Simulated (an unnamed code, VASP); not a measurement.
GeS2: VASP beside the unnamed code

```xyz
3
Lattice="0.0000 3.0277 3.0277 3.0277 0.0000 3.0277 3.0277 3.0277 0.0000" Properties=species:S:1:pos:R:3 pbc="T T T"
Ge    0.0000    0.0000    0.0000
S     1.5138    1.5138    1.5138
S     4.5415    4.5415    4.5415
```

Measurements of this composition are mostly on another form, of space group No. 14.

Alike in both runs: task single point; functional LDA; k mesh 6 × 6 × 6; occupations gaussian, width 0.05 eV; no spin polarisation.

|  | VASP | unnamed code |
| --- | --- | --- |
| version | VASP 6.6.1 | unnamed code |
| potentials or method | VASP PAW LDA potentials, release 64 (Ge_d, S) | scalar-relativistic, plane waves, PAW |
| plane-wave cutoff (eV) | 520 | 420 |
| valence electrons in the cell | 26 | 26 |

|  | VASP | unnamed code | unnamed code less VASP |
| --- | --- | --- | --- |
| gap on the k mesh at the Fermi level (eV) | none | none | - |
| pressure (GPa) | 0.0 | 0.0 | -0.01 |

A gap of «none» marks a metal or a gap that the smearing closes.

Run times:

- unnamed code: 2 s of wall time on 1 thread (processor not recorded), started by `dft run input.yaml --threads 1 --pin off --max-ram 1228MiB --backend cpu --events-out ev --progress --plain --runs-dir out`.

Each run was timed once on a shared host, so it is rough. A time includes anything else that the run computed. The unnamed code was a development build. These times show the scale of the cost.
